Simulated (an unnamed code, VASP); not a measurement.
AlO in VASP and in the unnamed code

Contents of INCAR:

```
SYSTEM = AlO
PREC = Accurate
ENCUT = 520
EDIFF = 1E-7
ISMEAR = 0
SIGMA = 0.0941
LREAL = .FALSE.
LASPH = .TRUE.
NELM = 60
ALGO = Fast
ISIF = 2
LWAVE = .FALSE.
LCHARG = .FALSE.
GGA = PS
NBANDS = 12
```

The input KPOINTS:

```
Automatic mesh
0
G
  6 6 6
  0 0 0
```

Contents of POSCAR:

```
AlO
1.0
    2.8114940000      0.0000000000      0.0000000000
    0.0000000000      2.8114940000      0.0000000000
    0.0000000000      0.0000000000      2.8114940000
Al O
1 1
Direct
    0.5000000000      0.5000000000      0.5000000000
    0.0000000000      0.0000000000      0.0000000000
```

Input for the unnamed code:

```yaml
crystal:
  lattice:
    - [2.811494, 0.0, 0.0]
    - [0.0, 2.811494, 0.0]
    - [0.0, 0.0, 2.811494]
  atoms:
    - { symbol: Al, position: [0.5, 0.5, 0.5] }
    - { symbol: O, position: [0.0, 0.0, 0.0] }
  symmetry: { tolerance: 0.0003 }
kpoints:
  mp_grid: { grid: [6, 6, 6], shift: [0, 0, 0] }
magnetization:
  spin_polarized: false
scf:
  occupations: { method: gaussian, width: 0.0941 }
  eigensolver: { kind: davidson }
hamiltonian:
  pseudopotentials: { kind: paw }
  xc: pbesol
basis:
  ecutwfc: 420
  precision: f64
output:
  forces: true
  stress: true
  eigenvalues: true
  write_density: true
  write_potential: true
  elf: true
  volumetric_format: npy
```

The cell was built by a generator and needn't be a form met in nature.

Alike in both runs: task single point; functional PBEsol; k mesh 6 × 6 × 6; occupations gaussian, width 0.0941 eV; no spin polarisation.

|  | VASP | unnamed code |
| --- | --- | --- |
| version | VASP 6.6.1 | unnamed code |
| potentials or method | VASP PAW PBE potentials, release 64 (Al, O) | PAW plane waves |
| plane-wave cutoff (eV) | 520 | 420 |
| valence electrons in the cell | 9 | 9 |

```tsv
	VASP	unnamed code	unnamed code less VASP
gap on the k mesh at the Fermi level (eV)	none	none	-
pressure (GPa)	-9.4	-9.3	+0.04
```

A gap of «none» marks a metal or a gap that the smearing closes.

Caveats: the k mesh is coarse (spacing up to 0.37 Å⁻¹), so the values aren't converged; the PAW data sets were made with another functional, which shifts forces and pressure a little (VASP); an odd number of electrons without spin polarisation forces a metal; a magnetic or distorted state may lie lower.

How long it took:

- unnamed code: 0.69 s of wall time on 1 thread of an Arm Neoverse V1, started by `dft run input.yaml --threads 1 --pin off --max-ram 2560MiB --backend cpu --events-out ev --progress --plain --runs-dir out`.

Each time is that of a single run on a host shared with other jobs, which can slow it. A run may also have computed things that aren't shown. The unnamed code was a development build.
